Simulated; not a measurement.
Input, command and steps of a relaxation.

```yaml
crystal:
  lattice:
    - [4.202213419, 0.0, 0.0]
    - [-2.1011067095, 3.6392235731, 0.0]
    - [0.0, 0.0, 4.4350001956]
  atoms:
    - { symbol: Ru, position: [0.0, 0.0, 0.5] }
    - { symbol: Ru, position: [0.3333333333, 0.6666666667, 0.0], spin: 0.24 }
    - { symbol: Ru, position: [0.6666666667, 0.3333333333, 0.0], spin: 0.24 }
    - { symbol: Cl, position: [0.0, 0.0, 0.0] }
basis:
  ecutwfc: 420
kpoints:
  mp_grid: { grid: [6, 6, 4] }
hamiltonian:
  xc: pbe
scf:
  occupations: { method: gaussian, width: 0.1 }
  lower_state_search: "off"
output:
  forces: true
  stress: true
  eigenvalues: true
  populations: true
magnetization:
  spin_polarized: true
relax:
  adjacent_minimum: "off"
  f_tol: 0.04
  max_steps: 70
  cell: { stress_tol: 0.4 }
```

```bash
dft run input.yaml --threads 1 --pin off --max-ram 2560MiB --backend cpu --events-out ev --progress --plain --runs-dir out
```

These are results of DFT PBE, scalar-relativistic, plane waves, PAW, not measurements.

Of 4 frames 4 are shown, positions in Å and forces in eV/Å; the SCF threshold varies from step to step. Steps run on the plane waves of an earlier cell, with a Pulay correction in the pressure. The basis is chosen afresh for the last frame, the zero of the energies, and at times for earlier ones too; energy and pressure step there, also at an unchanged geometry.

```xyz
4
Lattice="4.2022 0.0000 0.0000 -2.1011 3.6392 0.0000 0.0000 0.0000 4.4350" Properties=species:S:1:pos:R:3:forces:R:3 pbc="T T T" step=1 free_energy_over_end_meV_per_atom=52.82 pressure_GPa=7.46
Ru    0.0000    0.0000    2.2175    0.0000    0.0000    0.0000
Ru    0.0000    2.4261    0.0000    0.0000    0.0000    0.0000
Ru    2.1011    1.2131    0.0000    0.0000    0.0000    0.0000
Cl    0.0000    0.0000    0.0000    0.0000    0.0000    0.0000
4
Lattice="4.3094 0.0000 0.0000 -2.1547 3.7321 0.0000 0.0000 0.0000 4.3753" Properties=species:S:1:pos:R:3:forces:R:3 pbc="T T T" step=2 free_energy_over_end_meV_per_atom=3.52 pressure_GPa=0.66
Ru    0.0000    0.0000    2.1877    0.0000    0.0000    0.0000
Ru    0.0000    2.4881    0.0000    0.0000    0.0000    0.0000
Ru    2.1547    1.2440    0.0000    0.0000    0.0000    0.0000
Cl    0.0000    0.0000    0.0000    0.0000    0.0000    0.0000
4
Lattice="4.3346 0.0000 0.0000 -2.1673 3.7538 0.0000 0.0000 0.0000 4.3326" Properties=species:S:1:pos:R:3:forces:R:3 pbc="T T T" step=3 free_energy_over_end_meV_per_atom=0.16 pressure_GPa=0.21
Ru    0.0000    0.0000    2.1663    0.0000    0.0000    0.0000
Ru    0.0000    2.5026    0.0000    0.0000    0.0000    0.0000
Ru    2.1673    1.2513    0.0000    0.0000    0.0000    0.0000
Cl    0.0000    0.0000    0.0000    0.0000    0.0000    0.0000
4
Lattice="4.3346 0.0000 0.0000 -2.1673 3.7538 0.0000 0.0000 0.0000 4.3326" Properties=species:S:1:pos:R:3:forces:R:3 pbc="T T T" step=4 free_energy_over_end_meV_per_atom=0.00 pressure_GPa=0.21
Ru    0.0000    0.0000    2.1663    0.0000    0.0000    0.0000
Ru    0.0000    2.5026    0.0000    0.0000    0.0000    0.0000
Ru    2.1673    1.2513    0.0000    0.0000    0.0000    0.0000
Cl    0.0000    0.0000    0.0000    0.0000    0.0000    0.0000
```

The start puts this composition into another compound's structure type, which needn't suit it. At the end the space group is P6/mmm (tolerance 0.05 Å).

The run took 46 s on 1 thread of Arm Neoverse V1, with other jobs on the host, peak memory 0.38 GiB.

The k mesh is coarse.